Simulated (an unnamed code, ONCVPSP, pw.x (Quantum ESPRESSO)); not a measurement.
**Equation-of-state test of one ONCV potential (tungsten (W))**

ONCVPSP 4.0.1.1 (patched build) input, shortened (lines: element, Z, core and valence counts, functional; n l f; lmax; l rc ep ncon nbas qcut; lloc lpopt rc5 dvloc0; l nproj debl; icmod fcfact rcfact), PBE, scalar-relativistic:

```
  W 74.00   10    4        4      upf
    1    0    2.00
    2    0    2.00
    2    1    6.00
    3    0    2.00
    3    1    6.00
    3    2   10.00
    4    0    2.00
    4    1    6.00
    4    2   10.00
    4    3   14.00
    5    0    2.00
    5    1    6.00
    5    2    4.00
    6    0    2.00
    3
    0    1.80    0.00    4    7    5.10
    1    2.00    0.00    4    8    7.20
    2    1.65    0.00    4    8    5.80
    3    1.90    0.41    3    7    6.00
    4    5    1.10   -1.00
    0    2    3.80
    1    1    3.30
    2    2    3.20
    3    2    2.20
    0    0.00    0.00
```

Crystal test: bcc W in pw.x 7.5, no spin, 14³ k-points, Fermi–Dirac smearing 0.01 Ry, cutoffs 80/320 Ry. The reference is all-electron LAPW (unnamed code) with the same functional, mesh and smearing; V0 and B0 come from Birch–Murnaghan fits to the pressures at five volumes. Errors are pseudo minus all-electron; Δ is the rms difference of the E(V) curves that follow from these fits, minima aligned, over ±6 % about the mean V0. Mesh and smearing are coarse, so the numbers serve the comparison and aren't converged zero-temperature values; the lattice is a test structure that the element need not adopt.

All-electron: a0 = 3.184 Å (V0 = 16.15 Å³/atom), B0 = 300.6 GPa.

Question: How far does the potential miss the all-electron equation of state?

Answer: mean pressure error (GPa): -6.37; a0 (Å): 3.162; a0 error (%): -0.69; B0 error (%): +6.8; Δ (meV/atom): 22.4. This is a poor potential for the solid. The generator flags a localised state at positive energy (s at 39 eV).

```
V (Å³/atom)  P all-electron (GPa)  P pseudo (GPa)
     15.323                 17.51           10.82
     15.727                  8.35            1.81
     16.130                  0.30           -6.08
     16.533                 -6.79          -13.01
     16.936                -13.02          -19.02
```

Question: At the middle volume, how do free energy and pressure move when the wave cutoff is lowered (ecutrho kept at four times it)?

Answer:

| cutoff (Ry) | shift of F (meV/atom) | shift of P (GPa) |
| --- | --- | --- |
| 36 | +127.3 | +0.08 |
| 48 | +69.2 | -0.19 |
| 64 | +23.6 | -0.23 |

The run at the middle volume (104 k-points, 9 iterations) took about 24 s on one core of a shared host (Neoverse-V2, 32 threads, 247 GiB, load 8).
